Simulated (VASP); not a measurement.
Wanted: the native input for a VASP 6.6.1 run.

- Task: band structure
- Functional: PBE
- Potentials or basis: VASP PAW PBE potentials, release 64 (Ti_sv, Te)
- Cutoff: 520 eV
- k mesh: 6 × 6 × 6
- Occupations: fermi-dirac, width 0.05 eV
- Spin: no spin polarisation
- Further INCAR settings: ALGO = All; EDIFF = 1e-07; NBANDS = 16

The structure of TiTe lies in POSCAR:

```
TiTe
1.0
    0.0000000000      3.0500668100      3.0500668100
    3.0500668100      0.0000000000      3.0500668100
    3.0500668100      3.0500668100      0.0000000000
Ti Te
1 1
Direct
    0.5000000000      0.5000000000      0.5000000000
    0.0000000000      0.0000000000      0.0000000000
```

The cell comes from a database or a generator and needn't be the stable form of this composition.

One way to write it, as run:

INCAR

```
SYSTEM = TiTe
ALGO = All ; EDIFF = 1E-7
ENCUT = 520 ; GGA = PE
ISIF = 2 ; ISMEAR = -1
LASPH = .TRUE. ; LCHARG = .FALSE.
LMAXMIX = 4 ; LREAL = .FALSE.
LWAVE = .FALSE. ; NBANDS = 16
NELM = 80 ; PREC = Accurate
SIGMA = 0.05
```

KPOINTS

```
k-points
0
G
  6 6 6
  0 0 0
```

KPOINTS_OPT

```
path GXWKGLUWLK,UX
20
line-mode
reciprocal
 0.0000000000  0.0000000000  0.0000000000  G
 0.5000000000  0.0000000000  0.5000000000  X

 0.5000000000  0.0000000000  0.5000000000  X
 0.5000000000  0.2500000000  0.7500000000  W

 0.5000000000  0.2500000000  0.7500000000  W
 0.3750000000  0.3750000000  0.7500000000  K

 0.3750000000  0.3750000000  0.7500000000  K
 0.0000000000  0.0000000000  0.0000000000  G

 0.0000000000  0.0000000000  0.0000000000  G
 0.5000000000  0.5000000000  0.5000000000  L

 0.5000000000  0.5000000000  0.5000000000  L
 0.6250000000  0.2500000000  0.6250000000  U

 0.6250000000  0.2500000000  0.6250000000  U
 0.5000000000  0.2500000000  0.7500000000  W

 0.5000000000  0.2500000000  0.7500000000  W
 0.5000000000  0.5000000000  0.5000000000  L

 0.5000000000  0.5000000000  0.5000000000  L
 0.3750000000  0.3750000000  0.7500000000  K

 0.6250000000  0.2500000000  0.6250000000  U
 0.5000000000  0.0000000000  0.5000000000  X
```

Potentials or basis: VASP PAW PBE potentials, release 64 (Ti_sv, Te).

The run is started by

```bash
$ cat potpaw_PBE.64/Ti_sv/POTCAR potpaw_PBE.64/Te/POTCAR > POTCAR
$ mpirun -np 1 vasp_std > vasp.out
```

Results of the run:

```
Pressure                : -10.6 GPa
Band gap along the path : none (metal or under the smearing width)
```

Caveat: spin-orbit coupling is left out, which moves the levels of the heavy elements.

It took 58 s on 1 thread of Intel(R) Xeon(R) 6975P-C (Granite Rapids), with other jobs on the host, peak memory 0.19 GiB.
